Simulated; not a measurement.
Method: DFT PBE, scalar-relativistic, plane waves, PAW. Settings: cutoff 420 eV, Γ-centred meshes spaced at most about 0.3 Å⁻¹, and about 0.25 Å⁻¹ or finer for metals (2π included), Gaussian smearing. No spin polarisation.

These are static total energies at zero pressure.

**Question.** Order these relaxed structures of PtWS3 by energy, lowest first, with the energy over the lowest of them.
A.

```
CELL_PARAMETERS angstrom
3.83079 0.00000 0.00000
-1.91540 3.31756 0.00000
0.00000 0.00000 8.34089
ATOMIC_POSITIONS crystal
Pt 0.00000 0.00000 0.50000
W 0.66667 0.33333 0.00000
S 0.33333 0.66667 0.64220
S 0.33333 0.66667 0.35780
S 0.33333 0.66667 0.00000
```

B.

```
CELL_PARAMETERS angstrom
4.57823 0.00000 0.00000
0.00000 4.57823 0.00000
0.00000 0.00000 4.57823
ATOMIC_POSITIONS crystal
Pt 0.50000 0.50000 0.50000
W 0.00000 0.00000 0.00000
S 0.00000 0.50000 0.50000
S 0.50000 0.00000 0.50000
S 0.50000 0.50000 0.00000
```

C.

```
CELL_PARAMETERS angstrom
2.34265 -4.15110 0.00000
2.34265 4.15110 0.00000
0.00000 0.00000 4.85541
ATOMIC_POSITIONS crystal
Pt 0.50000 0.50000 0.50000
W 0.00000 0.00000 0.00000
S 0.00000 0.00000 0.50000
S 0.00000 0.50000 0.00000
S 0.50000 0.00000 0.00000
```

**Answer.** C (0 meV/atom), A (256 meV/atom), B (913 meV/atom). Forms: C Cmmm; A P-6m2; B cubic perovskite type, Pm-3m. Counting S atoms around Pt and W (those within 1.25 times the shortest such distance or 1.15 times the sum of covalent radii, 1.27 where that leaves under three; the shortest distance is added where it exceeds 1.18 times the sum of covalent radii): C has Pt 2, W 6; A has Pt 6, W 3; B has Pt 6, W 12 from 3.2 Å. C holds S–S chains (shortest 2.34 Å); A holds S–S pairs (shortest 2.37 Å) (bonds between like non-metal atoms; other contacts aren't counted). All come from invented guesses. The lowest form computed isn't among them: it has space group P4mm (No. 99), 19.5 Å³/atom and lies 69 meV/atom below the best shown. Even the lowest of the cells shown lies +0.43 eV/atom against the elements.

No dispersion correction is applied, so the spacing and binding between layers, chains or molecules are poorly described (P-6m2), and this can change margins and order among such cells. These runs have no spin–orbit coupling, which can matter for Pt and W. Cells relaxed within their symmetry can be saddle points. Some candidate types were left out of the draw beforehand, so a known form may be missing.
